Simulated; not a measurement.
## Structures of Ba3Ru: which is lowest?

Plane-wave DFT with scalar-relativistic PAW potentials, cutoff 420 eV, Γ-centred meshes chosen by cell and gap, Gaussian smearing with energies taken to zero width. Every cell was relaxed (cell and atoms) in a run of its own, within the symmetry of its start. Functional: PBE.

Relaxed structures (starts from databases or built by putting these elements on another compound's sites):
A. Pm-3m, 4 atoms in the computed cell, a = 5.980 Å; sites (symmetry × multiplicity) Ba 4/mm.m × 3, Ru m-3m × 1; start: built
B. Fm-3m, 4 atoms in the computed cell, a = 8.153 Å; sites (symmetry × multiplicity) Ba -43m × 8 + m-3m × 4, Ru m-3m × 4; start: built

Problem. Rank them by energy. Could pressure change the order?

Solution.
| structure | group | E − E(lowest) (meV/atom) | V (Å³/atom) | gap on mesh (eV) |
| --- | --- | --- | --- | --- |
| A | Pm-3m | 0.0 | 53.47 | 0.00 |
| B | Fm-3m | 266 | 33.88 | 0.00 |

A is lowest, 266 meV/atom under B. B is denser by 19.59 Å³/atom, so pressure favours it: ΔE/ΔV, with ΔE in eV and 1 eV/Å³ = 160.2 GPa, gives about 2.2 GPa for equal enthalpy if both cells were rigid, a rough figure since the two compress differently. Other structures may lie lower than all of these, and vibrations aren't counted.

Spin-orbit coupling is left out, which matters for the bands of heavy elements.

Of two timed runs behind this (PBE cell relaxation; inputs of 4 atoms), the shorter took 62 s of wall time and the longer 73 s, on one thread of Arm Neoverse V1. Launch command: `dft run input.yaml --threads 1 --pin off --max-ram 2560MiB --backend cpu --events-out ev --progress --plain --runs-dir out`. The hosts were shared, so the times are rough. The program was a development build.
